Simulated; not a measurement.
A relaxation computed with an electronic-structure code, from input to last step.

```yaml
crystal:
  lattice:
    - [3.9122322265, 0.0, 0.0]
    - [0.0, 3.9122322265, 0.0]
    - [0.0, 0.0, 6.2390361835]
  atoms:
    - { symbol: Na, position: [0.5, 0.0, 0.67] }
    - { symbol: Na, position: [0.0, 0.5, 0.33] }
    - { symbol: Ge, position: [0.0, 0.0, 0.0] }
    - { symbol: Ge, position: [0.5, 0.5, 0.0] }
    - { symbol: C, position: [0.5, 0.0, 0.2056] }
    - { symbol: C, position: [0.0, 0.5, 0.7944] }
basis:
  ecutwfc: 420
kpoints:
  mp_grid: { grid: [4, 4, 4] }
hamiltonian:
  xc: pbe
scf:
  occupations: { method: gaussian, width: 0.1 }
  lower_state_search: "off"
output:
  forces: true
  stress: true
  eigenvalues: true
relax:
  adjacent_minimum: "off"
  f_tol: 0.04
  max_steps: 70
  cell: { stress_tol: 0.4 }
```

```bash
dft run input.yaml --threads 1 --pin off --max-ram 2560MiB --backend cpu --events-out ev --progress --plain --runs-dir out
```

Theory: DFT PBE, scalar-relativistic, plane waves, PAW.

Of 8 frames 8 are shown, positions in Å and forces in eV/Å; the SCF threshold varies from step to step. Steps run on the plane waves of an earlier cell, with a Pulay correction in the pressure. The basis is chosen afresh for the last frame, the zero of the energies, and at times for earlier ones too; energy and pressure step there, also at an unchanged geometry.

```xyz
6
Lattice="3.9122 0.0000 0.0000 0.0000 3.9122 0.0000 0.0000 0.0000 6.2390" Properties=species:S:1:pos:R:3:forces:R:3 pbc="T T T" step=1 free_energy_over_end_meV_per_atom=160.57 pressure_GPa=1.91
Na    1.9561    0.0000    4.1802    0.0000    0.0000   -1.3006
Na    0.0000    1.9561    2.0589    0.0000    0.0000    1.3006
Ge    0.0000    0.0000    0.0000    0.0000    0.0000    0.0000
Ge    1.9561    1.9561    0.0000    0.0000    0.0000    0.0000
C     1.9561    0.0000    1.2827    0.0000    0.0000   -1.2770
C     0.0000    1.9561    4.9563    0.0000    0.0000    1.2770
6
Lattice="3.9728 0.0000 0.0000 0.0000 3.9728 0.0000 0.0000 0.0000 6.2232" Properties=species:S:1:pos:R:3:forces:R:3 pbc="T T T" step=2 free_energy_over_end_meV_per_atom=62.86 pressure_GPa=-0.64
Na    1.9864    0.0000    3.9751    0.0000    0.0000   -0.4391
Na    0.0000    1.9864    2.2481    0.0000    0.0000    0.4391
Ge    0.0000    0.0000    0.0000    0.0000    0.0000    0.0000
Ge    1.9864    1.9864    0.0000    0.0000    0.0000    0.0000
C     1.9864    0.0000    1.1447    0.0000    0.0000   -0.5865
C     0.0000    1.9864    5.0785    0.0000    0.0000    0.5865
6
Lattice="4.0125 0.0000 0.0000 0.0000 4.0125 0.0000 0.0000 0.0000 6.0023" Properties=species:S:1:pos:R:3:forces:R:3 pbc="T T T" step=3 free_energy_over_end_meV_per_atom=27.20 pressure_GPa=-0.11
Na    2.0062    0.0000    3.6972    0.0000    0.0000   -0.1012
Na    0.0000    2.0062    2.3051    0.0000    0.0000    0.1012
Ge    0.0000    0.0000    0.0000    0.0000    0.0000    0.0000
Ge    2.0062    2.0062    0.0000    0.0000    0.0000    0.0000
C     2.0062    0.0000    1.0225    0.0000    0.0000   -0.2676
C     0.0000    2.0062    4.9797    0.0000    0.0000    0.2676
6
Lattice="4.1169 0.0000 0.0000 0.0000 4.1169 0.0000 0.0000 0.0000 5.7229" Properties=species:S:1:pos:R:3:forces:R:3 pbc="T T T" step=4 free_energy_over_end_meV_per_atom=9.78 pressure_GPa=-1.27
Na    2.0584    0.0000    3.4707    0.0000    0.0000   -0.0202
Na    0.0000    2.0584    2.2522    0.0000    0.0000    0.0202
Ge    0.0000    0.0000    0.0000    0.0000    0.0000    0.0000
Ge    2.0584    2.0584    0.0000    0.0000    0.0000    0.0000
C     2.0584    0.0000    0.9032    0.0000    0.0000   -0.3255
C     0.0000    2.0584    4.8197    0.0000    0.0000    0.3255
6
Lattice="4.1922 0.0000 0.0000 0.0000 4.1922 0.0000 0.0000 0.0000 5.4243" Properties=species:S:1:pos:R:3:forces:R:3 pbc="T T T" step=5 free_energy_over_end_meV_per_atom=2.73 pressure_GPa=-0.73
Na    2.0961    0.0000    3.2364    0.0000    0.0000    0.0447
Na    0.0000    2.0961    2.1879    0.0000    0.0000   -0.0447
Ge    0.0000    0.0000    0.0000    0.0000    0.0000    0.0000
Ge    2.0961    2.0961    0.0000    0.0000    0.0000    0.0000
C     2.0961    0.0000    0.7485    0.0000    0.0000   -0.1435
C     0.0000    2.0961    4.6758    0.0000    0.0000    0.1435
6
Lattice="4.1596 0.0000 0.0000 0.0000 4.1596 0.0000 0.0000 0.0000 5.4967" Properties=species:S:1:pos:R:3:forces:R:3 pbc="T T T" step=6 free_energy_over_end_meV_per_atom=1.27 pressure_GPa=0.01
Na    2.0798    0.0000    3.2966    0.0000    0.0000   -0.0398
Na    0.0000    2.0798    2.2001    0.0000    0.0000    0.0398
Ge    0.0000    0.0000    0.0000    0.0000    0.0000    0.0000
Ge    2.0798    2.0798    0.0000    0.0000    0.0000    0.0000
C     2.0798    0.0000    0.7464    0.0000    0.0000    0.0741
C     0.0000    2.0798    4.7503    0.0000    0.0000   -0.0741
6
Lattice="4.1550 0.0000 0.0000 0.0000 4.1550 0.0000 0.0000 0.0000 5.4889" Properties=species:S:1:pos:R:3:forces:R:3 pbc="T T T" step=7 free_energy_over_end_meV_per_atom=1.03 pressure_GPa=0.12
Na    2.0775    0.0000    3.2838    0.0000    0.0000    0.0049
Na    0.0000    2.0775    2.2051    0.0000    0.0000   -0.0049
Ge    0.0000    0.0000    0.0000    0.0000    0.0000    0.0000
Ge    2.0775    2.0775    0.0000    0.0000    0.0000    0.0000
C     2.0775    0.0000    0.7583    0.0000    0.0000    0.0038
C     0.0000    2.0775    4.7306    0.0000    0.0000   -0.0038
6
Lattice="4.1550 0.0000 0.0000 0.0000 4.1550 0.0000 0.0000 0.0000 5.4889" Properties=species:S:1:pos:R:3:forces:R:3 pbc="T T T" step=8 free_energy_over_end_meV_per_atom=0.00 pressure_GPa=0.22
Na    2.0775    0.0000    3.2838    0.0000    0.0000    0.0050
Na    0.0000    2.0775    2.2051    0.0000    0.0000   -0.0050
Ge    0.0000    0.0000    0.0000    0.0000    0.0000    0.0000
Ge    2.0775    2.0775    0.0000    0.0000    0.0000    0.0000
C     2.0775    0.0000    0.7583    0.0000    0.0000    0.0022
C     0.0000    2.0775    4.7306    0.0000    0.0000   -0.0022
```

The start puts this composition into another compound's structure type, which needn't suit it. At the end the space group is P4/nmm (tolerance 0.05 Å).

The run took 35 s on 1 thread of Arm Neoverse V1, with other jobs on the host, peak memory 0.37 GiB.

The k mesh is coarse.